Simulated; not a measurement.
An input:

```yaml
crystal:
  lattice:
    - [2.5431647902, 0.0, 0.0]
    - [-1.2715823951, 2.2024453143, 0.0]
    - [0.0, 0.0, 8.2786285808]
  atoms:
    - { symbol: Co, position: [0.0, 1.0, 1.0] }
    - { symbol: Co, position: [0.0, 1.0, 0.5] }
    - { symbol: Co, position: [0.3333333333, 0.6666666667, 0.25] }
    - { symbol: Co, position: [0.6666666667, 0.3333333333, 0.75] }
hamiltonian:
  xc: pbe
  pseudopotentials:
    kind: paw
    paw:
      Co: "pseudopotentials/Co.paw"
basis:
  ecutwfc: 420
  fft_grid_basis: typed
kpoints:
  mp_grid: { grid: [17, 17, 5], shift: [0, 0, 0] }
magnetization:
  spin_polarized: false
scf:
  occupations: { method: fermi_dirac, width: 0.1 }
  lower_state_search: "off"
output:
  stress: true
```

Terminal output

```
Engine: dft, x86_64-unknown-linux-gnu
Pseudopotentials: kind: paw
Pseudopotential: Co, paw, valence charge 17, recommended cutoff 420 eV (normal) 
Functional definition: PBE
  parameter kappa = 0.804
  parameter beta = 0.06672455060314922
  exchange = pbe_x(kappa = kappa, mu = beta*pi^2/3)
  correlation = pbe_c(beta = beta)
Crystal: 4 atoms, lattice volume = 46.370 Å³
Basis set: ecut = 420 eV, 921 PW (Γ)
Bands: 41, of which v1, the nominal top of the filled ones, is band 34 counted from 1 (33 counted from 0)
Symmetry: 24 space group operations
Space group: P63/mmc (ITA 194), of the structure as read, at distance tolerance 3.6e-5 Å
k-points: 99 of 1445
Non-local potential: Co, projectors of the file, l = 0: 3, l = 1: 2, l = 2: 3, l = 3: 1
PAW form: soft (Blöchl's): semilocal exchange-correlation on the pseudo side does not see the compensation charge
PAW one-centre angular grid: Co, 590 points (default); XC on 64 Gauss nodes
Initial density: superposition of atomic densities (neutral atoms: chi_scale 0, normalization atom), corrected by the library's trained network
Initial wavefunctions: pseudopotential atomic-orbital guess
Functional: x = pbe(κ = 0.804, μ = 0.2195149727645171), c = pbe(β = 0.06672455060314922)
SCF iter   1: F=—  HF=-20503.554962 eV  |F-HF|=—  |Δ(HF+E_count)|=         —  Δρ=6.01e-3  dr2=1.25e-2  ethr=1.77e-3  ⟨swp⟩=4.9  Hψ=12049  notcnv=0  defer=3
SCF iter   2: F=—  HF=-20503.557066 eV  |F-HF|=—  |Δ(HF+E_count)|=   2.10e-3  Δρ=2.85e-3  dr2=2.93e-3  ethr=1.84e-5  ⟨swp⟩=2.0  Hψ=6516  notcnv=0  defer=3
SCF iter   3: F=—  HF=-20503.557352 eV  |F-HF|=—  |Δ(HF+E_count)|=   2.86e-4  Δρ=6.30e-4  dr2=1.28e-4  ethr=4.32e-6  ⟨swp⟩=1.0  Hψ=4049  notcnv=0  defer=3
SCF iter   4: F=—  HF=-20503.557356 eV  |F-HF|=—  |Δ(HF+E_count)|=   3.92e-6  Δρ=1.37e-4  dr2=6.00e-6  ethr=1.88e-7  ⟨swp⟩=1.0  Hψ=4056  notcnv=0  defer=3
SCF iter   5: F=—  HF=-20503.557357 eV  |F-HF|=—  |Δ(HF+E_count)|=   1.26e-6  Δρ=5.44e-5  dr2=7.59e-7  ethr=8.83e-9  ⟨swp⟩=2.0  Hψ=6687  notcnv=0  defer=3
SCF iter   6: F=-20503.557357 eV  HF=-20503.557357 eV  |F-HF|=5.55e-8  |Δ(HF+E_count)|=   6.84e-8  Δρ=2.64e-5  dr2=7.01e-8  ethr=1.47e-10  ⟨swp⟩=4.1  Hψ=15204  notcnv=0
SCF 1 converged in 6 iterations: F = -20503.557357 eV  dr2 = 7.01e-8
SCF converged after 6 iterations
Free energy (F): -20503.557357 eV
Harris-Foulkes:  -20503.557357 eV  (|F-HF|=5.55e-8)
Internal energy: -20503.180345 eV  (E = F + TS)
E sigma→0 (E₀):  -20503.368851 eV
Entropy (-TS):   -0.377012 eV (-94.253 meV/atom)
Fermi energy:    17.084410 eV
--- Per-component energies (eV) ---
  E_band       = -1068.552832
  E_kinetic    = 1808.072241
  E_local      = -11702.297336  (includes V_loc(G=0)·N_el)
  E_nonlocal   = 1813.464156
  E_hartree    = 4888.707821
  E_xc         = -633.160172
  E_vxc        = -816.859982  (∫ρ·V_xc dr)
  E_paw        = -6056.520559  (= ΣΔE_a)
  E_vpaw       = -1948.353397  (= ΣTr[D̂ρ^β])
  E_aug_tail   = 0.000293  (compensation charges beyond the density's cutoff)
  E_ewald      = -10621.446790
  E_smearing   = -0.377012  (= −TS)
  E_closure    = 0.000000  (closes the sum)
  Σ components = -20503.557357   (vs F -20503.557357, Δ=0.00e0)
--- Stress (GPa, compression-positive) ---
      -21.620979       0.000000       0.000000
        0.000000     -21.620979       0.000000
        0.000000       0.000000     -21.832124
  P = ⅓ Tr σ = -21.6914 GPa (-216.914 kbar)
```

Launched by

```sh
dft run input.yaml --threads 1 --pin off --max-ram 3584MiB --backend cpu --events-out ev --progress --plain --runs-dir out
```

On 1 thread of Intel(R) Xeon(R) Platinum 8259CL CPU @ 2.50GHz (Skylake/Cascade Lake) (shared host) this took about 8.6 s of wall time and 8.5 s of CPU time.
